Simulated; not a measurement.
Computed with DFT PBE, scalar-relativistic, plane waves, PAW. All cells share a 420 eV cutoff and Γ-centred k meshes spaced at most about 0.3 Å⁻¹ (about 0.25 or finer for metals, 2π included). No spin polarisation.

Temperature and zero-point effects are left out.

Question: Order these relaxed structures of HfBiO6 by energy, lowest first, with the energy over the lowest of them.
A.

```cif
data_structure
_symmetry_space_group_name_H-M 'Amm2'
_symmetry_Int_Tables_number 38
_cell_length_a 7.2020
_cell_length_b 3.5777
_cell_length_c 6.8074
_cell_angle_alpha 90.000
_cell_angle_beta 90.000
_cell_angle_gamma 90.000
_cell_volume 175.40
loop_
_atom_site_label
_atom_site_type_symbol
_atom_site_symmetry_multiplicity
_atom_site_Wyckoff_symbol
_atom_site_fract_x
_atom_site_fract_y
_atom_site_fract_z
_atom_site_occupancy
Hf1 Hf 2 b 0.50000 0.50000 0.29448 1
Bi1 Bi 2 a 0.00000 0.00000 0.20292 1
O1 O 2 a 0.00000 0.50000 0.38804 1
O2 O 2 b 0.50000 0.00000 0.10817 1
O3 O 4 c 0.30260 0.00000 0.40145 1
O4 O 4 c 0.23813 0.50000 0.10175 1
```

B.

```cif
data_structure
_symmetry_space_group_name_H-M 'P3m1'
_symmetry_Int_Tables_number 156
_cell_length_a 3.3595
_cell_length_b 3.3595
_cell_length_c 15.6905
_cell_angle_alpha 90.000
_cell_angle_beta 90.000
_cell_angle_gamma 120.000
_cell_volume 153.36
loop_
_atom_site_label
_atom_site_type_symbol
_atom_site_symmetry_multiplicity
_atom_site_Wyckoff_symbol
_atom_site_fract_x
_atom_site_fract_y
_atom_site_fract_z
_atom_site_occupancy
Hf1 Hf 1 a 0.00000 0.00000 0.01203 1
Bi1 Bi 1 a 0.00000 0.00000 0.37016 1
O1 O 1 b 0.33333 0.66667 0.44231 1
O2 O 1 c 0.66667 0.33333 0.29805 1
O3 O 1 a 0.00000 0.00000 0.65247 1
O4 O 1 a 0.00000 0.00000 0.73000 1
O5 O 1 b 0.33333 0.66667 0.07068 1
O6 O 1 c 0.66667 0.33333 0.95330 1
```

C.

```cif
data_structure
_symmetry_space_group_name_H-M 'Pm'
_symmetry_Int_Tables_number 6
_cell_length_a 4.2205
_cell_length_b 3.3398
_cell_length_c 8.6135
_cell_angle_alpha 90.000
_cell_angle_beta 95.203
_cell_angle_gamma 90.000
_cell_volume 120.91
loop_
_atom_site_label
_atom_site_type_symbol
_atom_site_symmetry_multiplicity
_atom_site_Wyckoff_symbol
_atom_site_fract_x
_atom_site_fract_y
_atom_site_fract_z
_atom_site_occupancy
Hf1 Hf 1 b 0.72106 0.50000 0.33858 1
Bi1 Bi 1 a 0.27331 0.00000 0.62268 1
O1 O 1 b 0.47083 0.50000 0.84563 1
O2 O 1 a 0.51826 0.00000 0.20339 1
O3 O 1 b 0.15197 0.50000 0.84406 1
O4 O 1 a 0.87324 0.00000 0.20323 1
O5 O 1 b 0.23929 0.50000 0.43712 1
O6 O 1 a 0.75204 0.00000 0.50531 1
```

Answer: A (0 meV/atom), C (26 meV/atom), B (38 meV/atom). Forms: A Amm2; C Pm; B P3m1. Counting O atoms around Bi and Hf (those within 1.25 times the shortest such distance or 1.15 times the sum of covalent radii, 1.27 where that leaves under three; a plus sign parts nearer from farther groups): A has Hf 9, Bi 3+6; C has Hf 8, Bi 4+4; B has Hf 6, Bi 6. A holds O–O pairs (shortest 1.44 Å, as in peroxide); C holds O–O pairs (shortest 1.34 Å, as in superoxide); B holds O–O pairs (shortest 1.22 Å, as in O₂). All come from invented guesses.

For metals, differences of a few meV/atom aren't resolved. Weakly bound directions are ill-defined at this level, which has no dispersion term (Pm, P3m1), and this can change margins and order among such cells. Spin–orbit coupling, which can matter for Bi and Hf, is left out. In Amm2, Pm, P3m1 an odd number of electrons in the primitive cell allows no gap without spin; a larger cell or a magnetic state could open one. A magnetic state wasn't ruled out in cells without spin, among them Amm2, Pm, P3m1. Cells relaxed within their symmetry can be saddle points. Some candidate types were left out of the draw beforehand, so a known form may be missing.
